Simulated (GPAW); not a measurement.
AlCl in GPAW: the effect of functional

Crystal: AlCl.

```xyz
2
Lattice="0.0000 2.8486 2.8486 2.8486 0.0000 2.8486 2.8486 2.8486 0.0000" Properties=species:S:1:pos:R:3 pbc="T T T"
Al    2.8486    2.8486    2.8486
Cl    0.0000    0.0000    0.0000
```

The cell was built by a generator and needn't be a form met in nature.

Alike in all runs:

| Item | Value |
| --- | --- |
| Program | GPAW 26.7.0 |
| Task | dielectric tensor |
| Cutoff | 500 eV |
| Basis | pw |
| k mesh | 7 × 7 × 7 |
| Occupations | fermi-dirac, width 0.001 eV |
| Spin | no spin polarisation |

```tsv
functional	potentials or basis	gap on the mesh (eV)	dielectric constant (mean)
PBE	GPAW PAW data sets (gpaw-data 1.2.1)	0.89	156.96
RPBE	the program's PAW data sets (release 1.2.1) made for this functional	0.93	81.03
LDA	the program's PAW data sets (release 1.2.1) made for this functional	0.82	2874.64
AM05	PAW data sets generated in the run's folder for this functional	0.81	9715.34
PBEsol	PAW data sets generated in the run's folder for this functional	?	?
```

Problem. What does the run with functional PBEsol give?

Solution. gap on the mesh 0.77 eV; dielectric constant 69860.22 mean.

Caveats: the long-wavelength limit can be off by a per cent or two.

A k mesh can miss the band edges.

Cost: 5 timed runs behind this (inputs of 2 atoms) took 3.1 to 3.3 min of wall time each (median 3.3 min), on one thread of Arm Neoverse V1. The hosts were shared, so the times are rough.
